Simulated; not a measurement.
Method: DFT PBE, scalar-relativistic, plane waves, PAW. All cells share a 420 eV cutoff and Γ-centred k meshes spaced at most about 0.3 Å⁻¹ (about 0.25 or finer for metals, 2π included). No spin polarisation.

Temperature and zero-point effects are left out.

Question: Order these relaxed structures of Sc3GaN4 by energy, lowest first, with the energy over the lowest of them.
A.

```cif
data_structure
_symmetry_space_group_name_H-M 'P-43m'
_symmetry_Int_Tables_number 215
_cell_length_a 4.8087
_cell_length_b 4.8087
_cell_length_c 4.8087
_cell_angle_alpha 90.000
_cell_angle_beta 90.000
_cell_angle_gamma 90.000
_cell_volume 111.20
loop_
_atom_site_label
_atom_site_type_symbol
_atom_site_symmetry_multiplicity
_atom_site_Wyckoff_symbol
_atom_site_fract_x
_atom_site_fract_y
_atom_site_fract_z
_atom_site_occupancy
Sc1 Sc 3 d 0.00000 0.00000 0.50000 1
Ga1 Ga 1 b 0.50000 0.50000 0.50000 1
N1 N 4 e 0.25692 0.25692 0.25692 1
```

B.

```cif
data_structure
_symmetry_space_group_name_H-M 'Pm-3m'
_symmetry_Int_Tables_number 221
_cell_length_a 4.4703
_cell_length_b 4.4703
_cell_length_c 4.4703
_cell_angle_alpha 90.000
_cell_angle_beta 90.000
_cell_angle_gamma 90.000
_cell_volume 89.33
loop_
_atom_site_label
_atom_site_type_symbol
_atom_site_symmetry_multiplicity
_atom_site_Wyckoff_symbol
_atom_site_fract_x
_atom_site_fract_y
_atom_site_fract_z
_atom_site_occupancy
Sc1 Sc 3 c 0.50000 0.00000 0.50000 1
Ga1 Ga 1 a 0.00000 0.00000 0.00000 1
N1 N 1 b 0.50000 0.50000 0.50000 1
N2 N 3 d 0.00000 0.50000 0.00000 1
```

Answer: B (0 meV/atom), A (115 meV/atom). Forms: B Pm-3m; A P-43m. Counting N atoms around Ga and Sc (those within 1.25 times the shortest such distance or 1.15 times the sum of covalent radii): B has Sc 6, Ga 6; A has Sc 4, Ga 4. Both come from invented guesses. The lowest form computed isn't among them: it has Sc and Ga ordered on rock salt sites, space group P4/mmm (No. 123), 11.1 Å³/atom and lies 16 meV/atom below the best shown.

Cells relaxed within their symmetry can be saddle points. Some candidate types were left out of the draw beforehand, so a known form may be missing.
